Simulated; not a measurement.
## Ba2CoMoO6, settings compared

The input file (plane waves):

```yaml
crystal:
  lattice:
    - [0.0, 4.014831, 4.014831]
    - [4.014831, 0.0, 4.014831]
    - [4.014831, 4.014831, 0.0]
  atoms:
    - { symbol: Mo, position: [0.0, 0.0, 0.0] }
    - { symbol: O, position: [0.75, 0.25, 0.25] }
    - { symbol: O, position: [0.25, 0.75, 0.25] }
    - { symbol: O, position: [0.25, 0.75, 0.75] }
    - { symbol: O, position: [0.75, 0.25, 0.75] }
    - { symbol: O, position: [0.25, 0.25, 0.75] }
    - { symbol: O, position: [0.75, 0.75, 0.25] }
    - { symbol: Co, position: [0.5, 0.5, 0.5] }
    - { symbol: Ba, position: [0.25, 0.25, 0.25] }
    - { symbol: Ba, position: [0.75, 0.75, 0.75] }
  symmetry: { tolerance: 0.0003 }
kpoints:
  mp_grid: { grid: [4, 4, 4], shift: [0, 0, 0] }
magnetization:
  spin_polarized: false
scf:
  occupations: { method: fermi_dirac, width: 0.0818 }
hamiltonian:
  pseudopotentials: { kind: paw }
  xc: r2scan
basis:
  ecutwfc: 500
output:
  forces: true
  stress: true
  eigenvalues: true
  write_density: true
  write_potential: true
  elf: true
  volumetric_format: npy
```

The command:

```bash
dft run input.yaml --threads 1 --pin off --max-ram 2560MiB --backend cpu --events-out ev --progress --plain --runs-dir out
```

Origin of the cell: a known structure type with other elements, at an estimated volume, so it need not be a known compound.

Output of this run (shortened):

```
Pseudopotentials: kind: paw
Pseudopotential: Mo, paw, valence charge 14, recommended cutoff 500 eV (meta_gga), Mo.paw
Pseudopotential: O, paw, valence charge 6, recommended cutoff 500 eV (meta_gga), O.paw
Pseudopotential: Co, paw, valence charge 17, recommended cutoff 500 eV (meta_gga), Co.paw
Pseudopotential: Ba, paw, valence charge 10, recommended cutoff 500 eV (meta_gga), Ba.paw
Functional definition: r2SCAN
  exchange = r2scan_x(k0 = k0, k1 = k1, a1 = a1)
  correlation = r2scan_c
Crystal: 10 atoms, lattice volume = 129.429 Å³
Basis set: ecut = 500 eV, 3287 PW (Γ), exchange–correlation on 180×180×180 points (64 copies of the dense FFT grid, shifted against one another)
Bands: 54, of which v1, the nominal top of the filled ones, is band 44 counted from 1 (43 counted from 0)
[… 15 lines left out …]
Initial density: superposition of atomic densities (neutral atoms: chi_scale 0, normalization atom), corrected by the library's trained network
Functional: x = r2scan, c = r2scan; τ floored in thin density (d = 2e-4 eV/Å³)
SCF iter   1: F=—  HF=-25447.405050 eV  Δρ=2.15e-2  dr2=9.46e-1  dr2_τ=5.28e-1  defer=6
SCF iter   2: F=—  HF=-25447.812419 eV  Δρ=5.77e-2  dr2=4.51e0  dr2_τ=1.67e-1  defer=12  recentre
SCF iter   3: F=—  HF=-25447.665638 eV  Δρ=1.90e-2  dr2=5.48e-1  dr2_τ=6.50e-3  defer=12
SCF iter   4: F=—  HF=-25447.636316 eV  Δρ=5.77e-3  dr2=2.82e-2  dr2_τ=1.88e-3  defer=12
SCF iter   5: F=—  HF=-25447.636601 eV  Δρ=2.34e-3  dr2=8.92e-3  dr2_τ=7.48e-4  defer=12
[… 2 lines left out …]
SCF iter   8: F=—  HF=-25447.635407 eV  Δρ=3.71e-4  dr2=1.86e-4  dr2_τ=4.14e-6  defer=12
SCF iter   9: F=—  HF=-25447.635405 eV  Δρ=1.83e-4  dr2=4.45e-5  dr2_τ=8.70e-7  defer=12
SCF iter  10: F=—  HF=-25447.635536 eV  Δρ=1.48e-5  dr2=4.16e-7  dr2_τ=1.19e-8  defer=12
SCF iter  11: F=—  HF=-25447.635536 eV  Δρ=1.27e-5  dr2=1.85e-7  dr2_τ=2.81e-9
SCF iter  12: F=-25447.635536 eV  HF=-25447.635536 eV  Δρ=2.98e-6  dr2=1.04e-8  dr2_τ=3.87e-10
SCF 1 converged in 12 iterations: F = -25447.635536 eV  dr2 = 1.04e-8
SCF converged after 12 iterations
Free energy (F): -25447.635536 eV
Harris-Foulkes:  -25447.635536 eV  (|F-HF|=9.91e-9)
Internal energy: -25447.485754 eV  (E = F + TS)
E sigma→0 (E₀):  -25447.560645 eV
Entropy (-TS):   -0.149782 eV (-14.978 meV/atom)
Fermi energy:    12.729419 eV
--- Per-component energies (eV) ---
  E_band       = -512.300047
  E_kinetic    = 2276.722857
  E_local      = -7609.878808  (includes V_loc(G=0)·N_el)
  E_nonlocal   = 994.044534
  E_hartree    = 3044.156179
  E_xc         = -1091.217867
  E_vxc        = -1413.854458  (∫ρ·V_xc dr)
  E_paw        = -16198.077985  (= ΣΔE_a)
  E_vpaw       = -933.122122  (= ΣTr[D̂ρ^β])
  E_aug_tail   = 0.006115  (compensation charges beyond the density's cutoff)
  E_vtau       = 85.463566  (kinetic-family band-sum trace: ∫τ·v_τ [+ j·A + Jᵃ·Aᵃ] dr)
  E_ewald      = -6862.673556
  E_core_change = -0.567224  (= ΣΔE_core)
  E_smearing   = -0.149782  (= −TS)
  Σ components = -25447.635536   (vs F -25447.635536, Δ=0.00e0)
--- Forces (eV/Å), atoms counted from 1 ---
  atom   1  Mo    -0.000000     0.000000     0.000000
[… 4 lines left out …]
  atom   6  O     -0.000000    -0.000000    -1.136966
  atom   7  O     -0.000000     0.000000     1.136966
  atom   8  Co     0.000000    -0.000000    -0.000000
  atom   9  Ba     0.000000    -0.000000     0.000000
  atom  10  Ba     0.000000     0.000000     0.000000
  max |Σ_I F_I| component: 2.20e-16 eV/Å
--- Stress (GPa, compression-positive) ---
       -6.868826      -0.000000       0.000000
        0.000000      -6.868826       0.000000
        0.000000      -0.000000      -6.868826
  P = ⅓ Tr σ = -6.8688 GPa (-68.688 kbar)
```

The same input was run again with these changes:

1. `basis.xc_grid` default → 3
2. `scf.initial_density.chi_scale` default → 0.1
3. `basis.ecutwfc` 500 → "40.4 Ry"
4. `scf.lower_state_search` default → standard

| run | end | SCF iterations | P (GPa) | max force component (eV/Å) | moment (μB) | ΔE(σ→0) (meV/atom) |
| --- | --- | --- | --- | --- | --- | --- |
| base | converged | 12 | -6.87 | 1.137 | – | 0 |
| 1 | converged | 12 | -6.87 | 1.137 | – | 0.00 |
| 2 | converged | 17 | -6.87 | 1.137 | – | 0.00 |
| 3 | converged | 12 | -6.87 | 1.137 | – | -1.01 |
| 4 | converged | 12 | -6.87 | 1.137 | – | 0.00 |

Energies are compared only where functional, datasets, charge and starting cell are the same.

Caveats of the base run: no spin polarisation, so a magnetic state may lie lower; the k mesh is coarse if the cell is a metal.

Time of the base run: 17 s on 1 thread of Arm Neoverse V1, with other jobs on the host, peak memory 0.84 GiB, from the program's own first density.
